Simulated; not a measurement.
Level of theory: DFT PBE, scalar-relativistic, plane waves, PAW. All cells share a 420 eV cutoff and Γ-centred k meshes spaced about 0.3 Å⁻¹ or finer (0.25 for metals, 2π included). No spin polarisation.

These are static total energies at zero pressure.

Compare these two cells of Be2Zn3Te3, each relaxed at this level.

A.

```cif
data_structure
_symmetry_space_group_name_H-M 'Cmmm'
_symmetry_Int_Tables_number 65
_cell_length_a 5.3996
_cell_length_b 8.1886
_cell_length_c 10.5372
_cell_angle_alpha 90.000
_cell_angle_beta 90.000
_cell_angle_gamma 90.000
_cell_volume 465.90
loop_
_atom_site_label
_atom_site_type_symbol
_atom_site_symmetry_multiplicity
_atom_site_Wyckoff_symbol
_atom_site_fract_x
_atom_site_fract_y
_atom_site_fract_z
_atom_site_occupancy
Be1 Be 4 h 0.30053 0.00000 0.50000 1
Zn1 Zn 4 j 0.50000 0.25273 0.50000 1
Zn2 Zn 2 b 0.50000 0.00000 0.00000 1
Te1 Te 4 k 0.00000 0.00000 0.68140 1
Te2 Te 2 a 0.00000 0.00000 0.00000 1
```

B.

```cif
data_structure
_symmetry_space_group_name_H-M 'P-4m2'
_symmetry_Int_Tables_number 115
_cell_length_a 4.0792
_cell_length_b 4.0792
_cell_length_c 12.1122
_cell_angle_alpha 90.000
_cell_angle_beta 90.000
_cell_angle_gamma 90.000
_cell_volume 201.55
loop_
_atom_site_label
_atom_site_type_symbol
_atom_site_symmetry_multiplicity
_atom_site_Wyckoff_symbol
_atom_site_fract_x
_atom_site_fract_y
_atom_site_fract_z
_atom_site_occupancy
Be1 Be 2 g 0.50000 0.00000 0.88496 1
Zn1 Zn 2 g 0.00000 0.50000 0.62750 1
Zn2 Zn 1 d 0.00000 0.00000 0.50000 1
Te1 Te 2 f 0.50000 0.50000 0.77197 1
Te2 Te 1 a 0.00000 0.00000 0.00000 1
```

Question: Which is lower in energy, and by how much?

Answer: B is lower, by 184 meV/atom. A has space group Cmmm (No. 65), 29.1 Å³/atom and no gap on its mesh; B has space group P-4m2 (No. 115), 25.2 Å³/atom and no gap. Counting Te atoms around Be and Zn (those within 1.25 times the shortest such distance or 1.15 times the sum of covalent radii; the shortest distance is added where it is long for a bond; a slash parts the counts of unlike sites), A has Be 2, Zn 2 and B has Be 4, Zn 2/8 from 4.4 Å. The denser one is the lower, and pressure would at first widen the difference. Both come from trial cells of a structure search, whose lowest cell (P3m1, 23.0 Å³/atom) lies 71 meV/atom below the lower of the two.

Spin–orbit coupling, which can matter for Te, is left out. With atoms moved at random, B went lower on a coarse mesh, which no converged run confirmed. Other cells relaxed within their symmetry can be saddle points. Some structure types and database cells were kept out of the candidates from the start, so a known form may be missing.

Cost: 3 of the runs behind this (PBE cell relaxation; inputs of 8 atoms) took 2.3 to 3.2 min of wall time each, on one thread of Intel Xeon Gold 6455B (Sapphire Rapids). Launch command: `dft run input.yaml --threads 1 --pin off --max-ram 2560MiB --backend cpu --events-out ev --progress --plain --runs-dir out`. The hosts were shared, and the program was a development build.
